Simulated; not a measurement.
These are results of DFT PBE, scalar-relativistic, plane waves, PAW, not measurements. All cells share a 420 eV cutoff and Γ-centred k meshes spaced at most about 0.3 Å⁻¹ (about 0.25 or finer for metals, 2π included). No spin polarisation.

Temperature and zero-point effects are left out.

Question: Order these relaxed structures of Si2GeC3 by energy, lowest first, with the energy over the lowest of them.
1.

```
Si Ge C
1.0
     2.80792    0.00000    0.00000
     0.00000    2.80792    0.00000
     0.00000    0.00000    8.80419
Si Ge C
2 1 3
Direct
  0.00000 0.00000 0.27910
  0.00000 0.00000 0.72090
  0.00000 0.00000 0.00000
  0.50000 0.50000 0.34349
  0.50000 0.50000 0.50000
  0.50000 0.50000 0.65651
```

2.

```
Si Ge C
1.0
     3.14832    0.00000    0.00000
    -1.57416    2.72652    0.00000
     0.00000    0.00000   15.45893
Si Ge C
4 2 6
Direct
  0.00000 0.00000 0.12293
  0.00000 0.00000 0.62293
  0.33333 0.66667 0.95980
  0.66667 0.33333 0.45980
  0.33333 0.66667 0.29234
  0.66667 0.33333 0.79234
  0.00000 0.00000 0.99949
  0.00000 0.00000 0.49949
  0.33333 0.66667 0.16256
  0.66667 0.33333 0.66256
  0.33333 0.66667 0.83788
  0.66667 0.33333 0.33787
```

Answer: 2 (0 meV/atom), 1 (783 meV/atom). Forms: cell 2 P6_3mc; cell 1 P4/mmm. Cell 1 holds C–C units of three or more atoms (shortest 1.38 Å); in cell 2 the shortest C–C distance is 3.09 Å. Both come from invented guesses. The lowest form computed isn't among them: it has Si and Ge ordered on wurtzite sites, space group Cmc2_1 (No. 36), 11.0 Å³/atom and lies 14 meV/atom below the best shown.

Cells relaxed within their symmetry can be saddle points. Some candidate types were left out of the draw beforehand, so a known form may be missing.
